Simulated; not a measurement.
# Infrared modes and screening in CaHfO₃ (cubic perovskite)

Perturbation theory with PBEsol on the PBEsol cell, ground state and force constants on a 6×6×6 mesh. All values are calculated for a non-magnetic cell, which may be hypothetical.

The symmetry is Pm-3m (No. 221, cubic); a = 4.073 Å in the conventional setting, 13.52 Å³ an atom. Ca is surrounded by 12 O at 2.88 Å; Hf is surrounded by 6 O at 2.04 Å; O is surrounded by 2 Hf at 2.04 Å and 4 Ca at 2.88 Å.

```yaml
crystal:
  lattice:
    - [4.07335, 0.00000, 0.00000]
    - [0.00000, 4.07335, 0.00000]
    - [0.00000, 0.00000, 4.07335]
  atoms:
    - { symbol: Ca, position: [0.00000, 0.00000, 0.00000] }
    - { symbol: Hf, position: [0.50000, 0.50000, 0.50000] }
    - { symbol: O, position: [0.50000, 0.50000, 0.00000] }
    - { symbol: O, position: [0.50000, 0.00000, 0.50000] }
    - { symbol: O, position: [0.00000, 0.50000, 0.50000] }
```

Optical modes without the longitudinal term (negative means imaginary):

| ω (cm⁻¹) | degeneracy | IR intensity, summed over the level ((D/Å)²/amu) |
| --- | --- | --- |
| -168 | 3 | 56.46 |
| -88 | 3 | 0.00 |
| 188 | 3 | 18.30 |
| 628 | 3 | 72.52 |

2 optical levels at Γ are imaginary (168i, 88i cm⁻¹, printed negative): the cell isn't a minimum and would distort. Of the real levels 2 are infrared active, the strongest at 628 cm⁻¹.

The electronic dielectric tensor ε∞ is 4.53 in all directions. Born charges, averaged over directions: Ca +2.63, Hf +5.69, O -2.77 e.

For comparison, on the r2SCAN cell the mean ε∞ is 4.09 with r2SCAN (ground state on 6×6×6; least gap 4.30 eV), 4.46 with PBE (ground state on 6×6×6; least gap 3.74 eV).

No spin-orbit coupling is included; it can move band edges with weight on the heavy atoms by tenths of an eV.

Timing: 8 timed runs behind this took 3.5 to 70 s of wall time each (median 15 s), on 2 threads (processor not recorded). Among them: PBE band structure (5 atoms), 3.5 s; r2SCAN single point (5 atoms), 4.3 s; PBEsol relaxation (5 atoms), 8.9 s; PBE relaxation (5 atoms), 14 s; r2SCAN relaxation (5 atoms), 16 s; PBEsol phonon run, 70 s. Launch command: `dft run input.yaml --threads 2 --pin off --max-ram 18432MiB --backend cpu --events-out ev --progress --plain --runs-dir out`. The times give a sense of scale, and aren't a controlled comparison. The program was a development build.
